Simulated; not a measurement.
Level of theory: DFT PBE, scalar-relativistic, plane waves, PAW. Settings: cutoff 420 eV, Γ-centred meshes spaced at most about 0.3 Å⁻¹, and about 0.25 Å⁻¹ or finer for metals (2π included), Gaussian smearing. No spin polarisation.

Temperature and zero-point effects are left out.

Compare these two cells of Te2As3, each relaxed at this level.

A.

```
CELL_PARAMETERS angstrom
3.75861 0.00000 0.00000
-1.87930 3.25505 0.00000
0.00000 0.00000 11.59356
ATOMIC_POSITIONS crystal
Te 0.33333 0.66667 0.15911
Te 0.66667 0.33333 0.84089
As 0.00000 0.00000 0.00000
As 0.33333 0.66667 0.55821
As 0.66667 0.33333 0.44179
```

B.

```
CELL_PARAMETERS angstrom
5.28274 0.00000 0.00000
-2.64137 4.57499 0.00000
0.00000 0.00000 5.78071
ATOMIC_POSITIONS crystal
Te 0.33333 0.66667 0.42046
Te 0.66667 0.33333 0.57954
As 0.26901 0.26901 0.00000
As 0.73099 0.00000 0.00000
As 0.00000 0.73099 0.00000
```

Question: Which form is favoured at zero pressure, and by what margin per atom?

Answer: A is lower, by 268 meV/atom. A has space group P-3m1 (No. 164), 28.4 Å³/atom and no gap on its mesh; B has space group P321 (No. 150), 27.9 Å³/atom and no gap. Counting all near atoms (for each partner element, those within 1.25 times its shortest distance or 1.15 times the sum of covalent radii, where it is the nearest in units of that sum or under 1.3; a plus sign parts groups by distance over the sum of covalent radii; a slash parts the counts of unlike sites), A has Te 3, As 3/6 and B has Te 6+3, As 2+2+2. A holds As–As nets (shortest 2.56 Å); B holds As–As units of three or more atoms (shortest 2.46 Å). Even the lower one lies +0.06 eV/atom against the reference forms of the elements (uncorrected), so neither is stable at this level. Both come from invented guesses.

Weakly bound directions are ill-defined at this level, which has no dispersion term (P-3m1), and this can change margins and order among such cells. Spin–orbit coupling, which can matter for Te, is left out. In P-3m1, P321 an odd number of electrons in the primitive cell allows no gap without spin; a larger cell or a magnetic state could open one. Cells relaxed within their symmetry can be saddle points.
